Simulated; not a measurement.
All numbers below come from DFT PBE, scalar-relativistic, plane waves, PAW. Settings: cutoff 420 eV, Γ-centred meshes spaced at most about 0.3 Å⁻¹, and about 0.25 Å⁻¹ or finer for metals (2π included), Gaussian smearing. No spin polarisation.

These are static total energies at zero pressure.

Two relaxed structures of Cd4O3:

A.

```yaml
crystal:
  lattice:
    - [4.92566, 0.00000, 0.00000]
    - [0.00000, 4.92566, 0.00000]
    - [0.00000, 0.00000, 4.92566]
  atoms:
    - { symbol: Cd, position: [0.72318, 0.27681, 0.27681] }
    - { symbol: Cd, position: [0.27681, 0.72318, 0.27681] }
    - { symbol: Cd, position: [0.27681, 0.27681, 0.72318] }
    - { symbol: Cd, position: [0.72318, 0.72318, 0.72318] }
    - { symbol: O, position: [0.00000, 0.00000, 0.50000] }
    - { symbol: O, position: [0.50000, 0.00000, 0.00000] }
    - { symbol: O, position: [0.00000, 0.50000, 0.00000] }
```

B.

```yaml
crystal:
  lattice:
    - [3.30081, 0.00000, 0.00000]
    - [0.00000, 3.30081, 0.00000]
    - [0.00000, 0.00000, 10.17929]
  atoms:
    - { symbol: Cd, position: [0.50000, 0.50000, 0.76021] }
    - { symbol: Cd, position: [0.00000, 0.00000, 0.00000] }
    - { symbol: Cd, position: [0.50000, 0.50000, 0.23979] }
    - { symbol: Cd, position: [0.00000, 0.00000, 0.50000] }
    - { symbol: O, position: [0.00000, 0.00000, 0.76088] }
    - { symbol: O, position: [0.50000, 0.50000, 0.00000] }
    - { symbol: O, position: [0.00000, 0.00000, 0.23912] }
```

Problem. Which is lower in energy, and by how much?

Solution. A is lower, by 51 meV/atom. A has space group P-43m (No. 215), 17.1 Å³/atom and a gap of 0.42 eV on its mesh; B has space group P4/mmm (No. 123), 15.8 Å³/atom and no gap. Counting O atoms around Cd (those within 1.25 times the shortest such distance or 1.15 times the sum of covalent radii, 1.27 where that leaves under three; the shortest distance is added where it exceeds 1.18 times the sum of covalent radii; a slash parts the counts of unlike sites), A has Cd 3 and B has Cd 2 from 2.7 Å/5/6. The lower one is the more open, so pressure narrows the difference. Both come from invented guesses. The lowest form computed isn't among them: it has space group R-3m (No. 166), 15.0 Å³/atom and lies 5 meV/atom below the best shown.

Kohn–Sham gaps at this level usually fall short of measured ones. Cells relaxed within their symmetry can be saddle points. Some candidate types were left out of the draw beforehand, so a known form may be missing.
